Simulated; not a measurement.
Theory: DFT PBE, scalar-relativistic, plane waves, PAW. The screen uses 420 eV, coarse Γ-centred meshes (up to 0.6 Å⁻¹ on the start cell), Gaussian smearing of 0.2 eV, tolerances of 0.08 eV/Å and 0.8 GPa and 16 steps at most, with the symmetry of each start kept. No spin polarisation. Energies are free energies per atom, good to about 0.1 eV/atom between metallic cells, end volumes are rough, and groups of ends are read at 0.1 Å.

Two trial cells of YbB6, not yet relaxed:

Cell 1.

```cif
data_structure
_symmetry_space_group_name_H-M 'R-3:H'
_symmetry_Int_Tables_number 148
_cell_length_a 4.3623
_cell_length_b 4.3623
_cell_length_c 11.9518
_cell_angle_alpha 90.000
_cell_angle_beta 90.000
_cell_angle_gamma 120.000
_cell_volume 196.97
loop_
_atom_site_label
_atom_site_type_symbol
_atom_site_symmetry_multiplicity
_atom_site_Wyckoff_symbol
_atom_site_fract_x
_atom_site_fract_y
_atom_site_fract_z
_atom_site_occupancy
Yb1 Yb 3 a 0.00000 0.00000 0.00000 1
B1 B 18 f 0.29500 0.29500 0.08000 1
```

Cell 2.

```cif
data_structure
_symmetry_space_group_name_H-M 'P4/mbm'
_symmetry_Int_Tables_number 127
_cell_length_a 5.7800
_cell_length_b 5.7800
_cell_length_c 4.0800
_cell_angle_alpha 90.000
_cell_angle_beta 90.000
_cell_angle_gamma 90.000
_cell_volume 136.31
loop_
_atom_site_label
_atom_site_type_symbol
_atom_site_symmetry_multiplicity
_atom_site_Wyckoff_symbol
_atom_site_fract_x
_atom_site_fract_y
_atom_site_fract_z
_atom_site_occupancy
Yb1 Yb 2 c 0.00000 0.50000 0.50000 1
B1 B 8 i 0.83000 0.87200 0.00000 1
B2 B 4 e 0.00000 0.00000 0.70200 1
```

Question: Compare their energies before and after the relaxation.

Answer: As given, cell 2 is lower by 5.72 eV/atom. Relaxed, cell 2 is lower by 0.51 eV/atom, so the order holds. Cell 1 goes from R-3 at 9.4 Å³/atom to R-3 at 11.0 Å³/atom and gains 5.22 eV/atom. Cell 2 goes from P4/mbm at 9.7 Å³/atom to Pm-3m at 10.0 Å³/atom and gains 0.01 eV/atom. The closest pair in cell 1 goes from Yb–B at 1.60 Å to B–B at 1.70 Å. At the end: counting B atoms around Yb (those within 1.25 times the shortest such distance or 1.15 times the sum of covalent radii; a plus sign parts nearer from farther groups), cell 1 has Yb 12+6 and cell 2 has Yb 24. Cell 1 holds B–B nets (shortest 1.70 Å); cell 2 holds B–B bonds in all directions (shortest 1.65 Å).

The 4f shell of Yb is treated without a Hubbard U.

Cost: of two of the runs behind this (PBE cell relaxation; inputs of 7 to 14 atoms), the shorter took 50 s of wall time and the longer 63 s, on one thread of Intel Xeon at 2.7 GHz. Launch command: `dft run input.yaml --threads 1 --pin off --max-ram 2560MiB --backend cpu --events-out ev --progress --plain --runs-dir out`. The hosts were shared, so the times are rough. The program was a development build.
